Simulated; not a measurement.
Level of theory: DFT PBE, scalar-relativistic, plane waves, PAW. All cells share a 420 eV cutoff and Γ-centred k meshes spaced about 0.3 Å⁻¹ or finer (0.25 for metals, 2π included). Collinear spin where magnetic atoms keep a moment.

Temperature and zero-point effects are left out.

Compare these two cells of NbVTe4, each relaxed at this level.

A. (ferromagnetic moments up to 1.0 μB) Space group P-6m2 (No. 187), hexagonal, a = 3.653 Å, c = 14.591 Å. Nb has 6 Te at 2.81 Å; V has 6 Te at 2.73 Å; around Te on its first site lie 3 V at 2.73 Å; Te on its second site is surrounded by 3 Nb at 2.81 Å.

B. (ferromagnetic moments up to 1.3 μB) Space group P2/m (No. 10), monoclinic, a = 6.354 Å, b = 3.660 Å, c = 7.367 Å, β = 90.2°. Nb is surrounded by 6 Te at 2.79–2.81 Å; around V lie 6 Te at 2.73–2.75 Å; Te on its first site has 1 V at 2.75 Å and 2 Nb at 2.81 Å; Te on its second site is surrounded by 2 V at 2.73 Å and 1 Nb at 2.79 Å.

Problem. Which form is favoured at zero pressure, and by what margin per atom?

Solution. They are level within the accuracy (6 meV/atom apart, with A the lower in these runs). A has Nb and V ordered on 2H molybdenite sites, space group P-6m2 (No. 187), 28.1 Å³/atom and no gap on its mesh; B has space group P2/m (No. 10), 28.6 Å³/atom and no gap. Both come from trial cells of a structure search.

For metals, differences of a few meV/atom aren't resolved. No dispersion correction is applied, so the spacing and binding between layers, chains or molecules are poorly described (P-6m2, P2/m), and this can change margins and order among such cells. These runs have no spin–orbit coupling, which can matter for Te. The magnetic state reached may not be the lowest. With atoms moved at random, A came back. B had no clear such test and can be a saddle point. Some types were kept out of the candidates beforehand, so the set may lack a known form.

Wall times, where recorded: PBE cell relaxation (2 runs, 6 atoms), 6.6 to 10 min each on one thread; PBE phonon run, 22 min on 3 threads. They ran on AMD EPYC 9R45 (Zen 5). Launch command of the longest: `dft run input.yaml --threads 3 --pin off --max-ram 7680MiB --backend cpu --events-out ev --progress --plain --runs-dir out`. This isn't a like-for-like benchmark. The hosts were shared with other jobs. The program was a development build.
